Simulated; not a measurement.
**Is this AlCu3 structure stable?**

The cell was found from a structure generator's guess, not taken from experiment.

Theory: DFT PBE, scalar-relativistic, plane waves, PAW. Cutoff 420 eV, Γ-centred 18×18×18 mesh (4-atom cell), Gaussian smearing of 0.10 eV, no spin polarisation.

```yaml
crystal:
  lattice:
    - [4.11421, 2.37534, 0.86517]
    - [-4.11421, 2.37534, 0.86517]
    - [0.00000, -4.75068, 0.86517]
  atoms:
    - { symbol: Al, position: [0.00000, 0.00000, 0.00000] }
    - { symbol: Cu, position: [0.50000, 0.50000, 0.00000] }
    - { symbol: Cu, position: [0.00000, 0.50000, 0.50000] }
    - { symbol: Cu, position: [0.50000, 0.00000, 0.50000] }
```

Formation energies are uncorrected and refer to the elements' standard structures at the same level.

**Question.** These tests were run: energy against the elements; elastic tensor. What do they show?

**Answer.**

```
                       test                   result
energy against the elements            −0.10 eV/atom
             elastic tensor  least eigenvalue -3 GPa
```

It fails none of these tests outright. Other phases of the system weren't compared here, so this isn't yet thermodynamic stability. Phonons away from Γ weren't computed. Undecided within the accuracy: elastic tensor.

The run for the elastic tensor used an 18×18×18 k mesh and Fermi–Dirac smearing of 0.15 eV.

Wall time of the runs with 4 atoms in the input, where recorded: PBE single point, 4.6 s; PBE cell relaxation, 2.3 min; PBE elastic-constant run, 22 min. They ran on one thread of Arm Neoverse V1. Launch command: `dft run input.yaml --threads 1 --pin off --max-ram 3072MiB --backend cpu --events-out ev --progress --plain --runs-dir out`. Each time covers all that its run computed. The hosts were shared with other jobs. The program was a development build.
